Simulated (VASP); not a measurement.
Set up this calculation in VASP 6.6.1, as the native input.

- Task: relaxation of cell and atoms
- Functional: PBEsol
- Potentials or basis: VASP PAW PBE potentials, release 64 (Be, C)
- Cutoff: 600 eV
- k mesh: 12 × 12 × 12
- Occupations: gaussian, width 0.05 eV
- Spin: no spin polarisation
- Further INCAR settings: ALGO = Normal; EDIFF = 1e-06; IBRION = 2; EDIFFG = -0.01; NSW = 40; ISIF = 3

The structure of Be3C lies in POSCAR:

```
Be3C
1.0
   -1.5567908200      1.5567908200      3.4124138800
    1.5567908200     -1.5567908200      3.4124138800
    1.5567908200      1.5567908200     -3.4124138800
Be C
3 1
Direct
    0.7500000000      0.2500000000      0.5000000000
    0.2500000000      0.7500000000      0.5000000000
    0.5000000000      0.5000000000      0.0000000000
    0.0000000000      0.0000000000      0.0000000000
```

The cell was built by a generator and needn't be a form met in nature.

The input as run:

INCAR

```
  PREC = Accurate
  ENCUT = 600
  EDIFF = 1E-6
  ISMEAR = 0
  SIGMA = 0.05
  LREAL = False
  LASPH = True
  NELM = 60
  ALGO = Normal
  ISIF = 3
  LWAVE = False
  LCHARG = False
  GGA = PS
  IBRION = 2
  NSW = 40
  EDIFFG = -0.01
```

KPOINTS

```
Automatic mesh
0
Gamma
  12 12 12
```

Potentials or basis: VASP PAW PBE potentials, release 64 (Be, C).

Launch:

```sh
$ cat potpaw_PBE.64/Be/POTCAR potpaw_PBE.64/C/POTCAR > POTCAR
$ mpirun -np 1 vasp_std > vasp.out
```

It gave:

| Property | Result |
| --- | --- |
| Relaxed volume | 6.89 Å³/atom |
| Relaxed cell | a = 3.802 Å, b = 3.802 Å, c = 3.802 Å, α = 134.44°, β = 134.44°, γ = 66.40° |
| Space group after relaxing (to 0.05 Å) | I4/mmm (No. 139) |
| Energy gained by relaxing | 101.2 meV/atom |
| Ionic steps | 8 |
| Pressure after relaxing | 0.0 GPa |
| Band gap on the k mesh | none (metal or under the smearing width) |

Caveat: the volume moved by over 15 % at a fixed basis, so the end points are rough; the PAW data sets were made with another functional, which shifts forces and pressure a little.

Wall time 3.2 min on 1 thread of AMD EPYC 7R13 Processor (Zen 3) (shared host), peak memory 0.19 GiB.
